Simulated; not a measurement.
Computed with DFT PBE, scalar-relativistic, plane waves, PAW. Settings: cutoff 420 eV, Γ-centred meshes spaced at most about 0.3 Å⁻¹, and about 0.25 Å⁻¹ or finer for metals (2π included), Gaussian smearing. No spin polarisation.

Temperature and zero-point effects are left out.

Problem. Order these relaxed structures of In3GeO2 by energy, lowest first, with the energy over the lowest of them.
A. Space group P6mm (No. 183), hexagonal, a = 5.025 Å, c = 5.328 Å. Around In on a site of symmetry 3m lie 1 O at 2.06 Å, 3 In at 2.90 Å and 3 Ge at 2.95 Å; In on a site of symmetry 6mm has 2 Ge at 2.60–2.72 Å and 6 O at 2.90 Å; around Ge lie 2 In at 2.60–2.72 Å and 6 In at 2.95 Å; O has 1 In at 2.06 Å, 3 O at 2.90 Å and 3 In at 2.90 Å.
B. Space group P4mm (No. 99), tetragonal, a = 4.326 Å, c = 9.908 Å. Around In on a site of symmetry 2mm lie 2 O at 2.41 Å, 4 In at 3.06 Å and 2 Ge at 3.10 Å; around In on a site of symmetry 4mm lie 1 O at 2.24 Å and 1 O at 2.66 Å; Ge has 1 O at 1.72 Å and 4 In at 3.10 Å; O on its first site has 1 Ge at 1.72 Å and 1 In at 2.24 Å; 1 more site not described.
C. Space group P-6m2 (No. 187), hexagonal, a = 4.659 Å, c = 6.258 Å. In on its first site has 3 In at 2.69 Å, 6 O at 3.12 Å and 2 Ge at 3.13 Å; In on its second site has 3 Ge at 2.69 Å, 6 O at 3.10 Å and 2 In at 3.13 Å; around Ge lie 3 In at 2.69 Å, 6 O at 3.10 Å and 2 In at 3.13 Å; O is surrounded by 2 O at 3.08–3.17 Å, 9 In at 3.10–3.12 Å and 3 Ge at 3.10 Å (long contacts); 1 more site not described.

Solution. B (0 meV/atom), A (244 meV/atom), C (715 meV/atom). All come from invented guesses. The lowest form computed isn't among them: it has space group Cmmm (No. 65), 20.8 Å³/atom and lies 249 meV/atom below the best shown.

In P4mm, P6mm, P-6m2 an odd number of electrons in the primitive cell allows no gap without spin; a larger cell or a magnetic state could open one. Cells relaxed within their symmetry can be saddle points. Some types were kept out of the candidates beforehand, so the set may lack a known form.
